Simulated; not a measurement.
# NiO: changes ranked by their effect on the pressure

```yaml
crystal:
  lattice:
    - [0.00000, 2.10848, 2.10848]
    - [2.10848, 0.00000, 2.10848]
    - [2.10848, 2.10848, 0.00000]
  atoms:
    - { symbol: Ni, position: [0.00000, 0.00000, 0.00000] }
    - { symbol: O, position: [0.50000, 0.50000, 0.50000] }
```

Atoms are numbered in the order listed.

The structure comes from a relaxation in the same program, started in the rocksalt type, and has space group Fm-3m. Whether it is a known phase or the ground state wasn't checked.

Semilocal functionals without U often leave such compounds metallic or with too small a gap, and the real magnetic order may differ.

Other magnetic orders may lie lower; this is the state that the run reached.

Level of theory: DFT, PBE, all-electron LAPW, scalar-relativistic.

The runs use a Γ-centred 16×16×16 k mesh, Fermi–Dirac smearing of 0.03 eV, basis error target 1 meV/atom, spin-polarised from start moments Ni1 1.5 μB.

In this reference run the pressure is 0.4 GPa (positive in compression). Each change below is made alone, on the same k mesh, with fractional coordinates held unless an atom is moved; x, y and z are the Cartesian axes.

(1) One change shifts the pressure by -4.7 GPa. Which?
A. volume scaled by 0.97
B. no relativity
C. functional pbesol
D. functional r2scan
E. functional lda
F. no spin polarisation

Results:

(1) D. The others give: functional pbesol, -11.7 GPa; functional lda, -25.2 GPa; no spin polarisation, -8.0 GPa; volume scaled by 0.97, +5.5 GPa; no relativity, +1.0 GPa.

Time and hardware: 7 timed runs behind this (inputs of 2 atoms) took 18 s to 2.2 min of wall time each (median 58 s), on one thread (processor not recorded). Launch command of the longest: `dft run input.yaml --threads 1 --pin off --max-ram 3072MiB --backend cpu --events-out ev --progress --plain --runs-dir out`. The program was a development build.
